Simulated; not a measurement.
# FeSe2 (R-3m): single point with PBE

Aim: the single point of FeSe2 with PBE.

Everything below comes from runs of the program. Logs are shortened: lines on timing, memory, paths and dates and some standing lists are left out, and cuts for length are marked.

## Step 1: The crystal as given

The structure is trigonal, space group R-3m (No. 166). Conventional cell: a = 3.769 Å, b = 3.769 Å, c = 17.091 Å, α = 90.00°, β = 90.00°, γ = 120.00°. Fe (site symmetry -3m) is surrounded by 6 Se at 2.58 Å. Se (site symmetry 3m) is surrounded by 3 Fe at 2.58 Å.

The cell was built by a generator and needn't be a form met in nature.

## Step 2: Single point, PBE, collinear spin, ferromagnetic start

input.yaml reads:

```yaml
crystal:
  lattice:
    - [1.8843408, 1.08792467, 5.69707192]
    - [-1.8843408, 1.08792467, 5.69707192]
    - [0.0, -2.17584933, 5.69707192]
  atoms:
    - { symbol: Fe, position: [0.0, 0.0, 0.0], spin: 4.5 }
    - { symbol: Se, position: [0.252, 0.252, 0.252] }
    - { symbol: Se, position: [0.748, 0.748, 0.748] }
hamiltonian:
  xc: pbe
  pseudopotentials: { kind: paw }
magnetization:
  spin_polarized: true
kpoints:
  mp_grid: { grid: [8, 8, 8] }
scf:
  occupations: { method: fermi_dirac, width: 0.05 }
output:
  forces: true
  stress: true
  eigenvalues: true
```

Potentials or basis: built-in PAW.

Run with:

```sh
> dft run input.yaml --threads 2 --pin off --max-ram 5120MiB --backend cpu --events-out ev --progress --plain --runs-dir out
```

The program printed:

```text
Warning: where an SCF of this run starts from atoms to list the orders of its open shells, Fe (site 0, from 0) starts with 4.00 μB on its 3d shell, in the place of the 4.50 μB that the deck gives it: its open shells can hold no more by Hund's first rule. To start from spheres of the given moment, type scf.initial_density.shell_occupations: []
Warning: RAYON_NUM_THREADS=2 ignored (pool sized by the plan → 2); use --threads N
basis.fft_grid_basis auto: the FFT boxes are laid along the combinations [[1, 0, -1], [0, 1, -1], [0, 0, 1]] of the cell's own vectors, 3.769, 3.769 and 6.098 Å long. The dense box has 27×27×45 points. Along the cell's own vectors, as sized, it would have 45×45×45, 2.78 times as many. Of the 12 symmetry operations that the crystal satisfies within crystal.symmetry.tolerance (time reversal apart; of a slab, those that keep its plane) the dense box along the cell's own vectors carries 12, and the one as laid loses 8 of those. basis.fft_grid_basis: typed keeps the cell's own vectors: state it where this run's energies or levels are differenced outside the engine with another run's, or held beside a run that keeps those vectors.
Engine: dft, aarch64-unknown-linux-gnu
Pseudopotentials: kind: paw
Pseudopotential: Fe, paw, valence charge 16, recommended cutoff 420 eV (normal), Fe.paw
Pseudopotential: Se, paw, valence charge 16, recommended cutoff 420 eV (normal), Se.paw
Functional definition: PBE
  parameter kappa = 0.804
  parameter beta = 0.06672455060314922
  exchange = pbe_x(kappa = kappa, mu = beta*pi^2/3)
  correlation = pbe_c(beta = beta)
Crystal: 3 atoms, lattice volume = 70.075 Å³
Basis set: ecut = 420 eV, 1375 PW (Γ), FFT grids on a1−a3, a2−a3, a3, exchange–correlation on 54×54×90 points (8 copies of the dense FFT grid, shifted against one another)
Bands: 32, of which v1, the nominal top of the filled ones, is band 24 counted from 1 (23 counted from 0)
Symmetry: 12 space group operations
Space group: R-3m (ITA 166), of the structure as read, at distance tolerance 4.1e-5 Å
Magnetic group: BNS 166.97 (UNI 1327), of the structure as read, at distance tolerance 4.1e-5 Å
k-points: 65 of 512
Non-local potential: Fe, projectors of the file, l = 0: 3, l = 1: 2, l = 2: 3, l = 3: 1
Non-local potential: Se, projectors of the file, l = 0: 2, l = 1: 2, l = 2: 3, l = 3: 1
PAW form: soft (Blöchl's): semilocal exchange-correlation on the pseudo side does not see the compensation charge
PAW one-centre angular grid: Fe, 590 points (default); XC on 64 Gauss nodes
PAW one-centre angular grid: Se, 590 points (default); XC on 64 Gauss nodes
Initial density: superposition of atomic densities (chi_scale 0.1, normalization cell, long waves kept (reshape's long-wave potential 0.05 eV rms))
Starting moments: Σ|m| = 4.5 μB on 1 of 3 sites
[... 19 lines left out ...]
SCF iter  14: F=—  HF=-15418.777300 eV  |F-HF|=—  |Δ(HF+E_count)|=   3.84e-7  Δρ=1.58e-5 (↑9.63e-6 ↓1.58e-5)  dr2=5.08e-7  dr2_m=7.22e-9  M=2.352 μB ∫|m|=2.852 μB  β_m=0.98  ethr=1.42e-9  ⟨swp⟩=2.0  Hψ=6166  notcnv=0  defer=192
SCF iter  15: F=—  HF=-15418.777300 eV  |F-HF|=—  |Δ(HF+E_count)|=   2.98e-8  Δρ=7.86e-6 (↑2.16e-6 ↓7.86e-6)  dr2=3.37e-8  dr2_m=1.42e-8  M=2.352 μB ∫|m|=2.852 μB  β_m=0.99  ethr=1.06e-9  ⟨swp⟩=2.0  Hψ=5115  notcnv=0  defer=192
SCF iter  16: F=—  HF=-15418.777300 eV  |F-HF|=—  |Δ(HF+E_count)|=   1.63e-8  Δρ=1.05e-5 (↑2.29e-6 ↓1.05e-5)  dr2=1.30e-7  dr2_m=1.27e-8  M=2.352 μB ∫|m|=2.852 μB  β_m=0.99  ethr=7.01e-11  ⟨swp⟩=1.7  Hψ=4722  notcnv=0  defer=192
SCF iter  17: F=-15418.777300 eV  HF=-15418.777300 eV  |F-HF|=1.16e-9  |Δ(HF+E_count)|=   6.55e-9  Δρ=1.12e-6 (↑2.70e-7 ↓1.12e-6)  dr2=1.51e-9  dr2_m=1.51e-10  M=2.352 μB ∫|m|=2.852 μB  ethr=7.01e-11  ⟨swp⟩=7.8  Hψ=16296  notcnv=0
SCF 1 converged in 17 iterations: F = -15418.777300 eV  dr2 = 1.51e-9
SCF converged after 17 iterations
Magnetization: 2.3522 μB (25.1761 up, 22.8239 down)
Absolute magnetization: 2.8434 μB (∫|ρ↑−ρ↓|, with the PAW one-centre terms)
Spin contamination: 0.1927 ħ² per cell (⟨S²⟩ above its minimum at these occupations)
Per-site moments (μB) at R_I (Å): [(2.5044646653022835, 1.0650697406764182), (-0.08142454457885748, 1.0650697406764187), (-0.08142454457885781, 1.0650697406764182)]
Free energy (F): -15418.777300 eV
Harris-Foulkes:  -15418.777300 eV  (|F-HF|=1.16e-9)
Internal energy: -15418.743293 eV  (E = F + TS)
E sigma→0 (E₀):  -15418.760297 eV
Entropy (-TS):   -0.034006 eV (-11.335 meV/atom)
Fermi energy:    8.057559 eV
--- Per-component energies (eV) ---
  E_band       = -1154.472999
  E_kinetic    = 575.005140
  E_local      = -8172.036859  (includes V_loc(G=0)·N_el)
  E_nonlocal   = -967.199799
  E_hartree    = 3807.949347
  E_xc         = -321.124914
  E_vxc        = -341.195855  (∫ρ·V_xc dr)
  E_paw        = -5191.198565  (= ΣΔE_a)
  E_vpaw       = 135.057963  (= ΣTr[D̂ρ^β])
  E_aug_tail   = -0.000366  (compensation charges beyond the density's cutoff)
  E_ewald      = -5150.137276
  E_smearing   = -0.034006  (= −TS)
  E_closure    = -0.000000  (closes the sum)
  Σ components = -15418.777300   (vs F -15418.777300, Δ=0.00e0)
--- Forces (eV/Å), atoms counted from 1 ---
  atom   1  Fe     0.00000000     0.00000000    -0.00000000
  atom   2  Se     0.00000000     0.00000000     0.91472837
  atom   3  Se    -0.00000000    -0.00000000    -0.91472837
  max |Σ_I F_I| component: 5.78e-19 eV/Å
--- Stress (GPa, compression-positive) ---
      -10.835050       0.000000      -0.000000
        0.000000     -10.835050       0.000000
       -0.000000       0.000000      -5.455245
  P = ⅓ Tr σ = -9.0418 GPa (-90.418 kbar)
--- Band table (eV; the first three rows and the last of 130) ---
  k-point 0 ↑: bands = ["-80.9019", "-46.9436", "-46.9436", "-46.9098", "-39.5747", "-39.5747", "-39.5744", "-39.5744", "-39.5722", "-39.5722", "-39.5714", "-39.5712", "-39.5710", "-39.5710", "-5.6685", "-4.0648", "2.9409", "4.2816", "4.2816", "5.4516", "5.4516", "5.7553", "8.0284", "8.0284", "8.7355", "8.9677", "8.9677", "12.5115", "12.7689", "15.3432", "15.3432", "17.8386"]
  k-point 1 ↑: bands = ["-80.9019", "-46.9439", "-46.9437", "-46.9098", "-39.5747", "-39.5747", "-39.5745", "-39.5744", "-39.5722", "-39.5721", "-39.5714", "-39.5712", "-39.5711", "-39.5710", "-5.5355", "-4.0440", "3.1188", "4.2252", "4.3363", "5.3561", "5.3919", "5.7125", "7.2347", "7.8431", "8.1275", "8.8373", "8.8692", "13.4106", "13.5213", "14.9298", "15.8460", "17.2197"]
  k-point 2 ↑: bands = ["-80.9018", "-46.9448", "-46.9439", "-46.9097", "-39.5747", "-39.5746", "-39.5746", "-39.5743", "-39.5721", "-39.5719", "-39.5714", "-39.5712", "-39.5711", "-39.5710", "-5.1714", "-4.0092", "3.5496", "4.1554", "4.4617", "4.7703", "5.2996", "5.6362", "6.2572", "7.0204", "7.3308", "8.6156", "8.7383", "13.3508", "14.6817", "16.2176", "16.8280", "16.9486"]
  k-point 64 ↓: bands = ["-78.0834", "-44.1772", "-44.1772", "-44.1669", "-39.5889", "-39.5889", "-39.5884", "-39.5884", "-39.5876", "-39.5876", "-39.5821", "-39.5821", "-39.5818", "-39.5818", "-5.3629", "-4.7277", "4.8382", "5.5565", "5.5565", "6.0838", "7.6253", "7.6253", "7.6733", "7.6733", "8.4554", "10.1426", "10.1426", "13.4959", "14.3611", "16.1826", "16.1826", "17.9482"]
```

Run time: 12 s. Hardware: 2 threads of Arm Neoverse V2, shared host; peak memory 0.5 GiB.

Results:

```
Free energy            : -15418.7773 eV
Pressure               : -9.0 GPa
Largest force          : 0.915 eV/Å
Band gap on the k mesh : none (metal or under the smearing width)
Net moment             : 2.35 μB per cell
Absolute moment        : 2.84 μB per cell
Site moments           : Fe +2.50; Se -0.08 μB
```

Forces on the atoms (eV/Å):
```
Fe   0.000  0.000  0.000
Se   0.000  0.000  0.915
Se   0.000  0.000 -0.915
```

Caveat: a cell with one magnetic atom can't hold antiferromagnetic order, which such compounds often take.
